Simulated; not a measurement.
An added N started as a split pair with a N atom in zincblende AlN, 65 atoms, charge −1

All numbers come from an electronic-structure code (PAW, plane waves, no spin–orbit coupling) at the single k point (¼, ¼, ¼) without its symmetry partners. The atoms were relaxed with PBEsol in a fixed cell; other functionals are single points on those atoms unless said otherwise. The valence top and gap of the host come from its small cell on a dense mesh, with the band extrema sought between the mesh points, lined up by the mean potential, PBEsol gap 3.19 eV, HSE06 gap 4.55 eV. The charge correction uses an assumed dielectric constant of 8.5.

Relaxed structure:

```cif
data_structure
_symmetry_space_group_name_H-M 'P 1'
_symmetry_Int_Tables_number 1
_cell_length_a 8.7554
_cell_length_b 8.7554
_cell_length_c 8.7554
_cell_angle_alpha 90.000
_cell_angle_beta 90.000
_cell_angle_gamma 90.000
_cell_volume 671.17
loop_
_atom_site_label
_atom_site_type_symbol
_atom_site_fract_x
_atom_site_fract_y
_atom_site_fract_z
_atom_site_occupancy
Al1 Al 0.00011 0.00072 0.99789 1
Al2 Al 0.00489 0.00546 0.49801 1
Al3 Al 0.00047 0.49922 0.00126 1
Al4 Al 0.99768 0.50170 0.50021 1
Al5 Al 0.49865 0.00105 0.00126 1
Al6 Al 0.50104 0.99831 0.50021 1
Al7 Al 0.49846 0.49904 0.00039 1
Al8 Al 0.48012 0.48071 0.48716 1
Al9 Al 0.24883 0.24941 0.99817 1
Al10 Al 0.24436 0.24494 0.49839 1
Al11 Al 0.24798 0.75094 0.00100 1
Al12 Al 0.25109 0.74881 0.50046 1
Al13 Al 0.75034 0.24855 0.00100 1
Al14 Al 0.74821 0.25165 0.50046 1
Al15 Al 0.75023 0.75081 0.00132 1
Al16 Al 0.76944 0.77007 0.48349 1
Al17 Al 0.24991 0.00012 0.24872 1
Al18 Al 0.25043 0.99878 0.74940 1
Al19 Al 0.24655 0.49913 0.24663 1
Al20 Al 0.25153 0.50039 0.74998 1
Al21 Al 0.75091 0.00398 0.24606 1
Al22 Al 0.74900 0.99682 0.74910 1
Al23 Al 0.74946 0.50020 0.24817 1
Al24 Al 0.74566 0.50395 0.75229 1
Al25 Al 0.99950 0.25051 0.24873 1
Al26 Al 0.99821 0.25097 0.74938 1
Al27 Al 0.00345 0.75152 0.24604 1
Al28 Al 0.99622 0.74960 0.74911 1
Al29 Al 0.49856 0.24710 0.24662 1
Al30 Al 0.49979 0.25212 0.74998 1
Al31 Al 0.49958 0.75008 0.24817 1
Al32 Al 0.50345 0.74619 0.75226 1
N1 N 0.12461 0.12523 0.12444 1
N2 N 0.12469 0.12522 0.62614 1
N3 N 0.12486 0.62504 0.12461 1
N4 N 0.12444 0.62525 0.62476 1
N5 N 0.62446 0.12538 0.12461 1
N6 N 0.62464 0.12508 0.62472 1
N7 N 0.62447 0.62506 0.12506 1
N8 N 0.56474 0.56524 0.64925 1
N9 N 0.37260 0.37319 0.12512 1
N10 N 0.36224 0.36286 0.62426 1
N11 N 0.37349 0.87611 0.12543 1
N12 N 0.37662 0.87332 0.62490 1
N13 N 0.87551 0.37408 0.12540 1
N14 N 0.87279 0.37707 0.62494 1
N15 N 0.87687 0.87743 0.12498 1
N16 N 0.88672 0.88733 0.62289 1
N17 N 0.37436 0.12381 0.37430 1
N18 N 0.37435 0.12467 0.87504 1
N19 N 0.37174 0.62430 0.36933 1
N20 N 0.37007 0.62578 0.88263 1
N21 N 0.87527 0.12725 0.37405 1
N22 N 0.87450 0.12495 0.87457 1
N23 N 0.87927 0.62628 0.36757 1
N24 N 0.87775 0.62450 0.88246 1
N25 N 0.12319 0.37498 0.37430 1
N26 N 0.12406 0.37495 0.87506 1
N27 N 0.12667 0.87585 0.37409 1
N28 N 0.12440 0.87512 0.87458 1
N29 N 0.62371 0.37232 0.36929 1
N30 N 0.62520 0.37064 0.88264 1
N31 N 0.62572 0.87980 0.36762 1
N32 N 0.62392 0.87830 0.88243 1
N33 N 0.68395 0.68434 0.64275 1
```

Chemical potentials μ are those of reference phases of the elements at zero temperature by the same functional (the usual solids, diamond for C, grey Sn, and the molecules H2, N2, O2, F2, Cl2, Br2 and S8).

| functional | E(defect) − E(host) − Σ nμ + q·E_VBM (eV) | monopole (eV) | alignment (eV) | formation energy at E_F = VBM (eV) | moment (μB) | wall time, shared host |
| --- | --- | --- | --- | --- | --- | --- |
| PBEsol | 6.81 | 0.27 | -0.04 | 7.04 | 0 (no spin) | 30 s on 7 threads of Neoverse-V2 (relaxation) |

Task: Estimate the formation energy and moment that HSE06 gives on these atoms.

Result: 8.28 eV at E_F = VBM (8.04 eV before the monopole term 0.27 eV and the alignment -0.03 eV), moment 0 (no spin).

Task: How does the monopole term follow by hand for this cubic cell?

Result: q²·α·e²/(4πε₀)/(2εL) with the Madelung constant α = 2.837 and e²/4πε₀ = 14.40 eV·Å: 1 × 2.837 × 14.40 / (2 × 8.5 × 8.755) = 0.27 eV.

HSE06 one-electron levels near the gap (the ten most localised at most), from the host's valence top, not corrected for the charge's images:

| level (eV) | spin | filling | atoms sharing it | element of the atom with most weight |
| --- | --- | --- | --- | --- |
| -0.25 | both | 2.00 | 33.6 | spread |
| -0.25 | both | 2.00 | 34.9 | spread |
| -0.19 | both | 2.00 | 35.0 | spread |
| -0.09 | both | 2.00 | 36.4 | spread |
| -0.07 | both | 2.00 | 34.3 | spread |
| 0.31 | both | 2.00 | 9.9 | N |
| 1.73 | both | 2.00 | 5.0 | N |
| 1.97 | both | 2.00 | 4.4 | N |

All elements are taken at their own reference at once; growth conditions shift these energies, within the limits that competing phases set.

One k point and a cell of this size can leave errors of several tenths of an eV in such numbers.
